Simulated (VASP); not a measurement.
**CrTe: single point with PBE+U**

Crystal: CrTe.

```
Cr Te
1.0
     0.00000    2.98967    2.98967
     2.98967    0.00000    2.98967
     2.98967    2.98967    0.00000
Cr Te
1 1
Direct
  0.50000 0.50000 0.50000
  0.00000 0.00000 0.00000
```

The cell comes from a database or a generator and needn't be the stable form of this composition.

```yaml
Program: VASP 6.6.1
Task: single point
Functional: PBE
Potentials_or_basis: VASP PAW PBE potentials, release 64 (Cr_pv, Te)
Cutoff: 520 eV
k_mesh: 6 × 6 × 6
Occupations: gaussian, width 0.05 eV
Spin: collinear spin, random start
Starting_moments: "[-0.57, 0.0] μB"
Hubbard_terms: Cr d U = 6 eV
```

```json
{
 "Pressure": "-2.3 GPa",
 "Band gap on the k mesh": "none (metal or under the smearing width)",
 "Net moment": "-4.00 μB per cell",
 "Site moments": "Cr -4.16; Te +0.33 μB",
 "Valence electrons inside the program's atomic spheres": "Cr 10.53; Te 3.40"
}
```

Levels at points of the mesh, in eV from the Fermi level:
Spin up:
```
           k point  band 4  band 5  band 6  band 7  band 8  band 9  band 10  band 11
(0.00, 0.00, 0.00)  -11.58   -0.23   -0.23   -0.23    3.40    4.28     4.28     4.28
(0.50, 0.00, 0.00)  -10.62   -4.43   -1.13   -1.13    3.70    5.75     5.79     5.79
(0.50, 0.50, 0.00)  -10.39   -3.85   -1.76   -1.76    2.32    2.41     5.38     6.49
```
Spin down:
```
           k point  band 8  band 9  band 10  band 11  band 12  band 13
(0.00, 0.00, 0.00)   -1.49   -1.49     0.05     0.05     0.05     2.42
(0.50, 0.00, 0.00)   -2.11   -2.11    -1.97     1.81     1.81     3.37
(0.50, 0.50, 0.00)   -2.23   -1.64    -1.64    -1.31    -0.72     1.04
```

Eigenvalues of the final occupation matrices:
| site | spin | trace | eigenvalues |
| --- | --- | --- | --- |
| site 1 d | 1 | 0.08 | 0.01 0.01 0.01 0.03 0.03 |
| site 1 d | 2 | 4.18 | 0.72 0.72 0.91 0.91 0.91 |

Wall time 26 s on 1 thread of Intel(R) Xeon(R) Platinum 8488C (Sapphire Rapids), on a shared host, peak memory 0.2 GiB.

Caveat: a cell with one magnetic atom can't hold antiferromagnetic order, which such compounds often take; the U is typed as a test and isn't derived for this compound. The run has no spin-orbit coupling, so splittings on Te are missing.
